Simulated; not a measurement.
**Ac2O3 (La2O3 type): zero-pressure volume and bulk modulus with r²SCAN + D4**

One table from this session's results is given with a row withheld; the runs are named, their logs left out.

Program: an electronic-structure code. Level of theory: DFT r²SCAN + D4, scalar-relativistic, plane waves, PAW. These are calculated values, not measurements.

3 further runs of the same task are left out: 1 that didn't finish, 2 set aside as unsound or not needed.

### The structure to begin with

The structure is trigonal, space group P-3m1 (No. 164). Conventional cell: a = 4.083 Å, b = 4.083 Å, c = 6.292 Å, α = 90.00°, β = 90.00°, γ = 120.00°. Ac (site symmetry 3m) has 7 O at 2.46 to 2.82 Å as nearest neighbours. O (site symmetry -3m) has 6 Ac at 2.82 Å as nearest neighbours. Around O (site symmetry 3m) lie 4 Ac at 2.46 to 2.51 Å.

Coordinates:

```xyz
5
Lattice="4.0827 0.0000 0.0000 -2.0414 3.5357 0.0000 0.0000 0.0000 6.2916" Properties=species:S:1:pos:R:3 pbc="T T T"
Ac    0.0000    2.3572    1.5411
Ac    2.0414    1.1786    4.7505
O     0.0000    0.0000    0.0000
O     0.0000    2.3572    4.0554
O     2.0414    1.1786    2.2362
```

An earlier run on this cell at PBE gave 2.26 GPa at 18.164 Å³/atom (6×6×4 mesh), gap on the mesh 3.63 eV.

Set-up of the first run:

Contents of input.yaml:

```yaml
crystal:
  lattice:
    - [4.0827198615, 0.0, 0.0]
    - [-2.0413599307, 3.5357391166, 0.0]
    - [0.0, 0.0, 6.291602358]
  atoms:
    - { symbol: Ac, position: [0.3333333333, 0.6666666667, 0.2449502674] }
    - { symbol: Ac, position: [0.6666666667, 0.3333333333, 0.7550497326] }
    - { symbol: O, position: [0.0, 0.0, 0.0] }
    - { symbol: O, position: [0.3333333333, 0.6666666667, 0.6445659576] }
    - { symbol: O, position: [0.6666666667, 0.3333333333, 0.3554340424] }
basis:
  ecutwfc: 600
  ecutrho_ratio: 5
kpoints:
  mp_grid: { grid: [6, 6, 4] }
hamiltonian:
  xc: r2scan
  dispersion: d4
scf:
  occupations: { method: gaussian, width: 0.05 }
output:
  forces: true
  stress: true
  eigenvalues: true
relax:
  f_tol: 0.02
  max_steps: 40
  cell: { stress_tol: 0.2, fix: [volume] }
```

On the command line:

```bash
dft run input.yaml --threads 8 --pin off --max-ram 12288MiB --backend cpu --events-out ev --progress --plain --runs-dir out
```

Steps of the session up to this table: At the given cell; Stepping to 18.067 Å³/atom; Stepping to 18.021 Å³/atom; Volume × 0.98 of the new zero; Volume × 1.02 of the new zero; Volume × 0.96 of the new zero; Volume × 1.04 of the new zero.

One table of the session follows, with a row left open; its other results are not shown here.

It belongs to the step «Energy and pressure against volume». 

| volume (Å³/atom) | energy (meV/atom) | pressure (GPa) |
| --- | --- | --- |
| 17.300 | 10.07 | 4.65 |
| 17.661 | 2.43 | 2.21 |
| 18.021 | 0.00 | 0.01 |
| 18.382 | ? | ? |
| 18.742 | 8.97 | -3.86 |

Q: Estimate the row for volume (Å³/atom) = 18.382 from the others.

Worked estimate for «energy (meV/atom)». A straight line through the neighbours (18.021, 0.00) and (18.742, 8.97) gives 0.00 + (8.97 − 0.00) × (18.382 − 18.021) / (18.742 − 18.021) = 4.49; a parabola fitted to 3 rows on both sides gives 2.18.

**Answer.** energy (meV/atom): 2.32; pressure (GPa): -2.03. In «energy (meV/atom)» the line misses by +2.17 and the parabola by -0.14.

Time and hardware: 8 of the runs behind this (inputs of 5 atoms) took 8.1 to 13 s of wall time each (median 11 s), on 8 threads of Arm Neoverse V2. Among them: PBE fixed-volume relaxation, 8.1 s. The hosts were shared, and the program was a development build.
